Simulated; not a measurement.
Input

```yaml
crystal:
  lattice:
    - [0.0, 2.1990544194, 2.1990544194]
    - [2.1990544194, 0.0, 2.1990544194]
    - [2.1990544194, 2.1990544194, 0.0]
  atoms:
    - { symbol: Li, position: [0.0, 0.0, 0.0] }
hamiltonian:
  xc: lda
  pseudopotentials:
    kind: paw
    paw:
      Li: "pseudopotentials/Li.paw"
basis:
  ecutwfc: 420
  fft_grid_basis: typed
kpoints:
  mp_grid: { grid: [14, 14, 14], shift: [0, 0, 0] }
magnetization:
  spin_polarized: false
scf:
  occupations: { method: fermi_dirac, width: 0.1 }
  lower_state_search: "off"
output:
  stress: true
  write_density: true
  write_potential: true
  elf: true
  volumetric_format: npy
```

Output

```
Warning: the record states the generating functional pbe (its physics header spells it `PBE`), which answers neither for hamiltonian.xc's functional nor for the lda family's — results may be inconsistent (PPs are generated against a specific XC)
Engine: dft, x86_64-unknown-linux-gnu
Pseudopotentials: kind: paw
Pseudopotential: Li, paw, valence charge 3, recommended cutoff 420 eV (normal) 
Functional definition: SPW92
  exchange = slater_x
  correlation = pw_c
Crystal: 1 atoms, lattice volume = 21.269 Å³
Basis set: ecut = 420 eV, 411 PW (Γ)
Bands: 6, of which v1, the nominal top of the filled ones, is band 2 counted from 1 (1 counted from 0)
Symmetry: 48 space group operations
Space group: Fm-3m (ITA 225), of the structure as read, at distance tolerance 2.8e-5 Å
k-points: 104 of 2744
Non-local potential: Li, projectors of the file, l = 0: 3, l = 1: 2, l = 2: 1
PAW form: soft (Blöchl's): semilocal exchange-correlation on the pseudo side does not see the compensation charge
PAW one-centre angular grid: Li, 110 points (default); XC on 64 Gauss nodes
Initial density: superposition of atomic densities (neutral atoms: chi_scale 0, normalization atom), corrected by the library's trained network
Initial wavefunctions: pseudopotential atomic-orbital guess
Functional: x = slater, c = lda
SCF iter   1: F=—  HF=-201.644857 eV  |F-HF|=—  |Δ(HF+E_count)|=         —  Δρ=4.27e-3  dr2=1.06e-3  ethr=1.77e-3  ⟨swp⟩=3.1  Hψ=4757  notcnv=0
SCF iter   2: F=—  HF=-201.641207 eV  |F-HF|=—  |Δ(HF+E_count)|=   3.65e-3  Δρ=1.67e-3  dr2=1.64e-4  ethr=3.53e-5  ⟨swp⟩=2.1  Hψ=1640  notcnv=0
SCF iter   3: F=—  HF=-201.640596 eV  |F-HF|=—  |Δ(HF+E_count)|=   6.11e-4  Δρ=6.98e-5  dr2=1.40e-6  ethr=5.46e-6  ⟨swp⟩=2.0  Hψ=789  notcnv=0
SCF iter   4: F=—  HF=-201.640596 eV  |F-HF|=—  |Δ(HF+E_count)|=   3.33e-7  Δρ=2.93e-6  dr2=2.18e-9  ethr=4.68e-8  ⟨swp⟩=1.0  Hψ=623  notcnv=0
iter 5 did not close the SCF: its close was put off for the readings that it lacked (scf_convergence_deferred on its scf_iter line)
SCF iter   5: F=-201.640596 eV  HF=-201.640596 eV  |F-HF|=1.05e-12  |Δ(HF+E_count)|=  9.13e-10  Δρ=8.60e-8  dr2=8.81e-13  ethr=7.26e-11  ⟨swp⟩=1.4  Hψ=674  notcnv=0
SCF iter   6: F=-201.640596 eV  HF=-201.640596 eV  |F-HF|=0.00e0  |Δ(HF+E_count)|=  1.93e-12  Δρ=2.63e-9  dr2=4.58e-16  ethr=1.00e-12  ⟨swp⟩=2.6  Hψ=1813  notcnv=0
SCF 1 converged in 6 iterations: F = -201.640596 eV  dr2 = 4.58e-16
SCF converged after 6 iterations
Free energy (F): -201.640596 eV
Harris-Foulkes:  -201.640596 eV  (|F-HF|=0.00e0)
Internal energy: -201.625705 eV  (E = F + TS)
E sigma→0 (E₀):  -201.633151 eV
Entropy (-TS):   -0.014891 eV (-14.891 meV/atom)
Fermi energy:    0.741765 eV
--- Per-component energies (eV) ---
  E_band       = -90.408462
  E_kinetic    = 20.998745
  E_local      = -133.238447  (includes V_loc(G=0)·N_el)
  E_nonlocal   = -33.112290
  E_hartree    = 39.481209
  E_xc         = -9.747012
  E_vxc        = -12.700825  (∫ρ·V_xc dr)
  E_paw        = -18.458042  (= ΣΔE_a)
  E_vpaw       = -11.318081  (= ΣTr[D̂ρ^β])
  E_aug_tail   = 0.000018  (compensation charges beyond the density's cutoff)
  E_ewald      = -67.549885
  E_smearing   = -0.014891  (= −TS)
  E_closure    = 0.000000  (closes the sum)
  Σ components = -201.640596   (vs F -201.640596, Δ=0.00e0)
--- Stress (GPa, compression-positive) ---
       -1.423370       0.000000       0.000000
       -0.000000      -1.423370      -0.000000
        0.000000       0.000000      -1.423370
  P = ⅓ Tr σ = -1.4234 GPa (-14.234 kbar)
--- Band table (eV; the first three rows and the last of 104) ---
  k-point 0: bands = ["-44.9326", "-2.6870", "14.3877", "14.3877", "14.3877", "18.4445"]
  k-point 1: bands = ["-44.9318", "-2.5987", "13.5011", "14.2034", "14.2034", "17.7280"]
  k-point 2: bands = ["-44.9295", "-2.3338", "11.5632", "13.8057", "13.8057", "17.6912"]
  k-point 103: bands = ["-44.9106", "3.6158", "4.6927", "5.0498", "9.0366", "16.9877"]
```

Time and hardware: the run behind this took 0.43 s of wall time on 2 threads (processor not recorded). The program was a development build.
